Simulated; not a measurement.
Computed with DFT PBE, scalar-relativistic, plane waves, PAW. All cells share a 420 eV cutoff and Γ-centred k meshes spaced at most about 0.3 Å⁻¹ (about 0.25 or finer for metals, 2π included). No spin polarisation.

Temperature and zero-point effects are left out.

Two forms of Ag2Sb were relaxed alike.

A.

```
Ag Sb
1.0
     4.89809    0.00000    0.00000
    -2.44904    4.24187    0.00000
     0.00000    0.00000    3.10901
Ag Sb
2 1
Cartesian
  0.0000 2.8279 1.5545
  2.4490 1.4140 1.5545
  0.0000 0.0000 0.0000
```

B.

```
Ag Sb
1.0
    -1.78304    2.05677    4.31950
     1.78304   -2.05677    4.31950
     1.78304    2.05677   -4.31950
Ag Sb
2 1
Direct
  0.66696 0.66696 0.00000
  0.33304 0.33304 0.00000
  0.00000 0.00000 0.00000
```

Question: Which would you expect to be lower, and how large is the difference?

Answer: B is lower, by 96 meV/atom. A has space group P6/mmm (No. 191), 21.5 Å³/atom and no gap on its mesh; B has space group Immm (No. 71), 21.1 Å³/atom and no gap. Counting Sb atoms around Ag (those within 1.25 times the shortest such distance or 1.15 times the sum of covalent radii), A has Ag 6 and B has Ag 5. Even the lower one lies +0.08 eV/atom against the reference forms of the elements (uncorrected), so neither is stable at this level. Both come from invented guesses.

Spin–orbit coupling, which can matter for Sb, is left out. Cells relaxed within their symmetry can be saddle points.
